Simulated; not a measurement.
# SrLi2Nb2O7, relaxation

The input file (plane waves):

```yaml
crystal:
  lattice:
    - [0.0, 3.912579, 0.0]
    - [3.912579, 0.0, 0.0]
    - [1.956289, 1.956289, -9.014018]
  atoms:
    - { symbol: Nb, position: [0.38532, 0.38532, 0.22936] }
    - { symbol: Nb, position: [0.61468, 0.61468, 0.77064] }
    - { symbol: O, position: [0.2817, 0.2817, 0.4366] }
    - { symbol: O, position: [0.7183, 0.7183, 0.5634] }
    - { symbol: O, position: [0.6014, 0.1014, 0.7972] }
    - { symbol: O, position: [0.1014, 0.6014, 0.7972] }
    - { symbol: O, position: [0.3986, 0.8986, 0.2028] }
    - { symbol: O, position: [0.8986, 0.3986, 0.2028] }
    - { symbol: Sr, position: [0.0, 0.0, 0.0] }
    - { symbol: O, position: [0.5, 0.5, 0.0] }
    - { symbol: Li, position: [0.75, 0.25, 0.5] }
    - { symbol: Li, position: [0.25, 0.75, 0.5] }
  symmetry: { tolerance: 0.0003 }
kpoints:
  mp_grid: { grid: [5, 5, 5], shift: [0, 0, 0] }
magnetization:
  spin_polarized: false
scf:
  occupations: { method: gaussian, width: 0.0476 }
  lower_state_search: "off"
hamiltonian:
  pseudopotentials: { kind: paw }
  xc: r2scan
basis:
  ecutwfc: 500
  fft_grid_basis: typed
relax:
  max_steps: 60
  cell: { p_target: 0.0 }
output:
  forces: true
  stress: true
  eigenvalues: true
  populations: true
  elf: true
  write_potential: true
  volumetric_format: npy
  dos:
    e_range: [-12, 8]
    de: 0.05
    projected: { site_lists: { Li: [Li], Nb: [Nb], O: [O], Sr: [Sr] } }
  bader: false
checkpoint:
  read: saved_state
```

The command:

```bash
dft run input.yaml --threads 2 --pin off --max-ram 3584MiB --backend cpu --events-out ev --progress --plain --runs-dir out
```

Origin of the cell: a known structure type with other elements, at an estimated volume, so it need not be a known compound.

The saved state is a converged single point of the same cell.

Steps («new basis» is an SCF on plane waves selected anew at the same cell):

| step | ΔF (meV/atom) | max force component (eV/Å) | P (GPa) | volume (Å³) | SCF iterations | step was |
| --- | --- | --- | --- | --- | --- | --- |
| 1 | 0.0 | 0.392 | 5.21 | 137.99 | 7 | accepted |
| 2 | -8.5 | 0.352 | -0.62 | 142.07 | 8 | accepted |
| 3 | -8.9 | 0.099 | -0.15 | 141.63 | 5 | accepted |
| 4 | -9.0 | 0.021 | 0.02 | 141.39 | 5 | accepted |
| 5 | -9.1 | 0.026 | 0.03 | 141.19 | 7 | accepted |
| 6 | -9.1 | 0.004 | 0.01 | 141.16 | 5 | accepted |
| 7 | -9.2 | 0.004 | 0.00 | 141.16 | 7 | new basis |

Step 1, with forces in eV/Å:

```xyz
12
Lattice="0.000 3.913 0.000 3.913 0.000 0.000 1.956 1.956 -9.014" Properties=species:S:1:pos:R:3:forces:R:3 pbc="T T T" step=1
Nb    1.956    1.956   -2.067    0.000    0.000    0.281
Nb    3.913    3.913   -6.947    0.000    0.000   -0.281
O     1.956    1.956   -3.936    0.000    0.000   -0.245
O     3.913    3.913   -5.078    0.000    0.000    0.245
O     1.956    3.913   -7.186    0.000    0.000    0.392
O     3.913    1.956   -7.186    0.000    0.000    0.392
O     3.913    1.956   -1.828    0.000    0.000   -0.392
O     1.956    3.913   -1.828    0.000    0.000   -0.392
Sr    0.000    0.000    0.000    0.000    0.000    0.000
O     1.956    1.956    0.000    0.000    0.000    0.000
Li    1.956    3.913   -4.507    0.000    0.000    0.000
Li    3.913    1.956   -4.507    0.000    0.000    0.000
```

Step 2, with forces in eV/Å:

```xyz
12
Lattice="0.000 3.954 0.000 3.954 0.000 0.000 1.977 1.977 -9.087" Properties=species:S:1:pos:R:3:forces:R:3 pbc="T T T" step=2
Nb    1.977    1.977   -2.102    0.000    0.000   -0.352
Nb    3.954    3.954   -6.984    0.000    0.000    0.352
O     1.977    1.977   -3.980    0.000    0.000    0.272
O     3.954    3.954   -5.106    0.000    0.000   -0.272
O     1.977    3.954   -7.171    0.000    0.000   -0.069
O     3.954    1.977   -7.171    0.000    0.000   -0.069
O     3.954    1.977   -1.916    0.000    0.000    0.069
O     1.977    3.954   -1.916    0.000    0.000    0.069
Sr    0.000    0.000    0.000    0.000    0.000    0.000
O     1.977    1.977    0.000    0.000    0.000    0.000
Li    1.977    3.954   -4.543    0.000    0.000    0.000
Li    3.954    1.977   -4.543    0.000    0.000    0.000
```

Step 3, with forces in eV/Å:

```xyz
12
Lattice="0.000 3.954 0.000 3.954 0.000 0.000 1.977 1.977 -9.060" Properties=species:S:1:pos:R:3:forces:R:3 pbc="T T T" step=3
Nb    1.977    1.977   -2.099    0.000    0.000   -0.090
Nb    3.954    3.954   -6.961    0.000    0.000    0.090
O     1.977    1.977   -3.971    0.000    0.000    0.099
O     3.954    3.954   -5.089    0.000    0.000   -0.099
O     1.977    3.954   -7.154    0.000    0.000    0.004
O     3.954    1.977   -7.154    0.000    0.000    0.004
O     3.954    1.977   -1.906    0.000    0.000   -0.004
O     1.977    3.954   -1.906    0.000    0.000   -0.004
Sr    0.000    0.000    0.000    0.000    0.000    0.000
O     1.977    1.977    0.000    0.000    0.000    0.000
Li    1.977    3.954   -4.530    0.000    0.000    0.000
Li    3.954    1.977   -4.530    0.000    0.000    0.000
```

Step 4, with forces in eV/Å:

```xyz
12
Lattice="0.000 3.956 0.000 3.956 0.000 0.000 1.978 1.978 -9.035" Properties=species:S:1:pos:R:3:forces:R:3 pbc="T T T" step=4
Nb    1.978    1.978   -2.097    0.000    0.000    0.021
Nb    3.956    3.956   -6.938    0.000    0.000   -0.021
O     1.978    1.978   -3.965    0.000    0.000   -0.008
O     3.956    3.956   -5.070    0.000    0.000    0.008
O     1.978    3.956   -7.130    0.000    0.000    0.013
O     3.956    1.978   -7.130    0.000    0.000    0.013
O     3.956    1.978   -1.904    0.000    0.000   -0.013
O     1.978    3.956   -1.904    0.000    0.000   -0.013
Sr    0.000    0.000    0.000    0.000    0.000    0.000
O     1.978    1.978    0.000    0.000    0.000    0.000
Li    1.978    3.956   -4.517    0.000    0.000    0.000
Li    3.956    1.978   -4.517    0.000    0.000    0.000
```

Step 5, with forces in eV/Å:

```xyz
12
Lattice="0.000 3.958 0.000 3.958 0.000 0.000 1.979 1.979 -9.013" Properties=species:S:1:pos:R:3:forces:R:3 pbc="T T T" step=5
Nb    1.979    1.979   -2.096    0.000    0.000    0.026
Nb    3.958    3.958   -6.917    0.000    0.000   -0.026
O     1.979    1.979   -3.962    0.000    0.000   -0.015
O     3.958    3.958   -5.051    0.000    0.000    0.015
O     1.979    3.958   -7.108    0.000    0.000    0.006
O     3.958    1.979   -7.108    0.000    0.000    0.006
O     3.958    1.979   -1.905    0.000    0.000   -0.006
O     1.979    3.958   -1.905    0.000    0.000   -0.006
Sr    0.000    0.000    0.000    0.000    0.000    0.000
O     1.979    1.979    0.000    0.000    0.000    0.000
Li    1.979    3.958   -4.506    0.000    0.000    0.000
Li    3.958    1.979   -4.506    0.000    0.000    0.000
```

Step 7, with forces in eV/Å:

```xyz
12
Lattice="0.000 3.959 0.000 3.959 0.000 0.000 1.979 1.979 -9.008" Properties=species:S:1:pos:R:3:forces:R:3 pbc="T T T" step=7
Nb    1.979    1.979   -2.095    0.000    0.000    0.004
Nb    3.959    3.959   -6.912    0.000    0.000   -0.004
O     1.979    1.979   -3.962    0.000    0.000   -0.002
O     3.959    3.959   -5.046    0.000    0.000    0.002
O     1.979    3.959   -7.103    0.000    0.000    0.000
O     3.959    1.979   -7.103    0.000    0.000    0.000
O     3.959    1.979   -1.905    0.000    0.000    0.000
O     1.979    3.959   -1.905    0.000    0.000    0.000
Sr    0.000    0.000    0.000    0.000    0.000    0.000
O     1.979    1.979    0.000    0.000    0.000    0.000
Li    1.979    3.959   -4.504    0.000    0.000    0.000
Li    3.959    1.979   -4.504    0.000    0.000    0.000
```

* Free energy lowered by: 9.2 meV/atom
* Volume change: 2.30 %
* Final pressure: 0.00 GPa
* Relaxation steps listed: 7
* Formation energy (elements under the same functional, gases as molecules, uncorrected): -2.919 eV/atom

Caveats: the relaxation held the start's symmetry, so the end may be a saddle point.

Time: 57 s on 2 threads of Intel(R) Xeon(R) Platinum 8375C CPU @ 2.90GHz (Ice Lake), with other jobs on the host, peak memory 0.84 GiB, from a saved density.
